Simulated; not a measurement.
input.yaml

```yaml
crystal:
  lattice:
    - [0.0, 1.9996579419, 1.9996579419]
    - [1.9996579419, 0.0, 1.9996579419]
    - [1.9996579419, 1.9996579419, 0.0]
  atoms:
    - { symbol: Ag, position: [0.0, 0.0, 0.0] }
hamiltonian:
  xc: lda
  pseudopotentials:
    kind: paw_fr
    paw:
      Ag: "pseudopotentials/Ag.paw"
basis:
  ecutwfc: 420
  fft_grid_basis: typed
kpoints:
  mp_grid: { grid: [13, 13, 13], shift: [0, 0, 0] }
magnetization:
  noncollinear: true
  spin_orbit: true
scf:
  occupations: { method: fermi_dirac, width: 0.1 }
```

and its output:

```
Warning: the record states the generating functional pbe (its physics header spells it `PBE`), which answers neither for hamiltonian.xc's functional nor for the lda family's — results may be inconsistent (PPs are generated against a specific XC)
Engine: dft, x86_64-unknown-linux-gnu
Pseudopotentials: kind: paw_fr
Pseudopotential: Ag, paw_fr, valence charge 19, recommended cutoff 420 eV (normal) 
Functional definition: SPW92
  exchange = slater_x
  correlation = pw_c
non-collinear run that drives no moment, with spin-orbit: no starting moment large enough to seed its density (crystal.atoms[].spin), no starting occupations that ask for one, no magnetisation constraint and no magnetic field, so the semilocal B_xc is pinned to zero
Crystal: 1 atoms, lattice volume = 15.992 Å³
Basis set: ecut = 420 eV, 331 PW (Γ)
Bands: 28, of which v1, the nominal top of the filled ones, is band 19 counted from 1 (18 counted from 0)
Symmetry: 48 space group operations + 48 with time reversal
Magnetic group: BNS 225.117 (UNI 1619), of the structure as read, at distance tolerance 2.5e-5 Å
k-points: 84 of 2197
Projection manifold: j_resolved (fully-relativistic pseudo-atomic orbitals)
Non-local potential: Ag, projectors of the file, l = 0: 3, l = 1: 4, l = 2: 4, l = 3: 2
PAW form: soft (Blöchl's): semilocal exchange-correlation on the pseudo side does not see the compensation charge
PAW frozen core: Ag, regenerated for the run's functional, and the local potential with it (the file was generated under x = pbe(κ = 0.804, μ = 0.2195149727645171), c = pbe(β = 0.06672455060314922))
PAW one-centre angular grid: Ag, 590 points (default); XC on 64 Gauss nodes
Initial density: superposition of atomic densities (chi_scale 0.1, normalization cell)
Initial wavefunctions: pseudopotential atomic-orbital guess
Functional: x = slater, c = lda
SCF iter   1: F=—  HF=-7460.850821 eV  |F-HF|=—  |Δ(HF+E_count)|=         —  Δρ=9.28e-2  dr2=1.41e0  dr2_m=0.00e0 (ungated)  ethr=3.10e-3  |M|=0.00e0 ∫|m|=0.00e0 μB  |m|>n=0.0e0 m-floor=0.0e0 τ_xc=0.0e0  β_m=0.30  ⟨swp⟩=6.8  Hψ=5473  notcnv=0  defer=26
SCF iter   2: F=—  HF=-7460.586233 eV  |F-HF|=—  |Δ(HF+E_count)|=   2.65e-1  Δρ=5.32e-2  dr2=4.86e-1  dr2_m=0.00e0 (ungated)  ethr=3.10e-3  |M|=0.00e0 ∫|m|=0.00e0 μB  |m|>n=0.0e0 m-floor=0.0e0 τ_xc=0.0e0  β_m=0.49  ⟨swp⟩=2.0  Hψ=1759  notcnv=0  defer=240
SCF iter   3: F=—  HF=-7460.437338 eV  |F-HF|=—  |Δ(HF+E_count)|=   1.49e-1  Δρ=1.09e-2  dr2=8.66e-3  dr2_m=0.00e0 (ungated)  ethr=2.56e-3  |M|=0.00e0 ∫|m|=0.00e0 μB  |m|>n=0.0e0 m-floor=0.0e0 τ_xc=0.0e0  β_m=0.69  ⟨swp⟩=2.0  Hψ=1715  notcnv=0  defer=240
SCF iter   4: F=—  HF=-7460.436145 eV  |F-HF|=—  |Δ(HF+E_count)|=   1.19e-3  Δρ=1.35e-3  dr2=2.76e-4  dr2_m=0.00e0 (ungated)  ethr=4.56e-5  |M|=0.00e0 ∫|m|=0.00e0 μB  |m|>n=0.0e0 m-floor=0.0e0 τ_xc=0.0e0  β_m=0.81  ⟨swp⟩=3.0  Hψ=2580  notcnv=0  defer=240
SCF iter   5: F=—  HF=-7460.436140 eV  |F-HF|=—  |Δ(HF+E_count)|=   5.33e-6  Δρ=4.68e-4  dr2=2.88e-5  dr2_m=0.00e0 (ungated)  ethr=1.45e-6  |M|=0.00e0 ∫|m|=0.00e0 μB  |m|>n=0.0e0 m-floor=0.0e0 τ_xc=0.0e0  β_m=0.84  ⟨swp⟩=1.5  Hψ=1296  notcnv=0  defer=240
SCF iter   6: F=—  HF=-7460.436133 eV  |F-HF|=—  |Δ(HF+E_count)|=   6.64e-6  Δρ=1.28e-5  dr2=1.91e-8  dr2_m=0.00e0 (ungated)  ethr=5.26e-10  |M|=0.00e0 ∫|m|=0.00e0 μB  |m|>n=0.0e0 m-floor=0.0e0 τ_xc=0.0e0  β_m=0.86  ⟨swp⟩=2.0  Hψ=3486  notcnv=0
SCF iter   7: F=-7460.436133 eV  HF=-7460.436133 eV  |F-HF|=6.46e-11  |Δ(HF+E_count)|=   2.71e-9  Δρ=8.37e-7  dr2=9.82e-11  dr2_m=0.00e0 (ungated)  ethr=1.01e-10  |M|=0.00e0 ∫|m|=0.00e0 μB  |m|>n=0.0e0 m-floor=0.0e0 τ_xc=0.0e0  ⟨swp⟩=1.0  Hψ=3398  notcnv=0
SCF 1 converged in 7 iterations: F = -7460.436133 eV  dr2 = 9.82e-11
SCF converged after 7 iterations
Magnetization: |M| = 0.0000 μB,  M = (+0.0000, +0.0000, +0.0000) μB
Absolute magnetization: 0.0000 μB (∫|m|)
  site 0: m = (+0.0000, +0.0000, +0.0000) μB, |m| = 0.0000 μB  (R = 1.17 Å)
Free energy (F): -7460.436133 eV
Harris-Foulkes:  -7460.436133 eV  (|F-HF|=6.46e-11)
Internal energy: -7460.427543 eV  (E = F + TS)
E sigma→0 (E₀):  -7460.431838 eV
Entropy (-TS):   -0.008590 eV (-8.590 meV/atom)
Fermi energy:    18.626636 eV
--- Per-component energies (eV) ---
  E_band       = -216.065285
  E_kinetic    = 528.355441
  E_local      = -2095.782948  (includes V_loc(G=0)·N_el)
  E_nonlocal   = 84.516293
  E_hartree    = 957.139167
  E_xc         = -184.391868
  E_vxc        = -235.535713  (∫ρ·V_xc dr)
  E_paw        = -3771.313125  (= ΣΔE_a)
  E_vpaw       = -411.897520  (= ΣTr[D̂ρ^β])
  E_aug_tail   = 0.000243  (compensation charges beyond the density's cutoff)
  E_ewald      = -2979.679640
  E_core_change = 0.728894  (= ΣΔE_core)
  E_smearing   = -0.008590  (= −TS)
  E_closure    = 0.000000  (closes the sum)
  Σ components = -7460.436133   (vs F -7460.436133, Δ=0.00e0)
```

Cost: the run behind this needed 6.7 s on 2 threads (processor not recorded). The program was a development build.
